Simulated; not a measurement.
## Sc: from pressures at one cell to lattice constants

```xyz
1
Lattice="0.0000 2.3097 2.3097 2.3097 0.0000 2.3097 2.3097 2.3097 0.0000" Properties=species:S:1:pos:R:3 pbc="T T T"
Sc    0.0000    0.0000    0.0000
```

The structure comes from a relaxation in the same program, started in the fcc type, and has space group Fm-3m. Whether it is a known phase or the ground state wasn't checked.

Spin polarisation is left out, and whether a magnetic state lies lower isn't shown here.

All-electron LAPW, scalar-relativistic.

The runs use a Γ-centred 13×13×13 k mesh, Fermi–Dirac smearing of 0.03 eV, basis error target 0.25 meV/atom, no spin polarisation.

With PBE, a Birch–Murnaghan fit over five volumes gives V0 = 24.64 Å³/atom, B0 = 50.7 GPa and B0′ = 2.93. At the listed cell (24.64 Å³/atom) the functionals give these pressures:

```tsv
functional	P (GPa)
PBE	0.00
LDA	-4.90
PBEsol	-2.23
r²SCAN	0.99
```

(1) Taking the stiffness at this cell, B = B0 + B0′P = 50.7 GPa, to hold for all functionals, estimate each one's zero-pressure volume for this shape.

(2) A second r²SCAN run at V/V(cell) = 0.96 gives 3.35 GPa. Use both r²SCAN points to improve its estimate.

Answers

(1) Murnaghan's form from the cell, V0 = V (1 − B0′P/B)^(−1/B0′), gives PBEsol 23.64, r²SCAN 25.15 Å³/atom, against 24.64 for PBE; in length, PBEsol -1.4 %, r²SCAN +0.7 % from PBE. Each functional's own stiffness differs, by 20 to 30 % at times, and the shifts of volume are uncertain by as much. LDA lies too far from zero pressure for this estimate.

(2) The mean modulus over that step is −ΔP/Δln V = 58 GPa. A Murnaghan curve with the same B0′ through both points has B0 = 51 GPa and V0 = 25.11 Å³/atom, which replaces the first estimate of 25.15.

Time and hardware: 9 timed runs behind this needed 3.4 to 7.9 s of wall time each (median 5.5 s), on one thread (processor not recorded). The program was a development build.
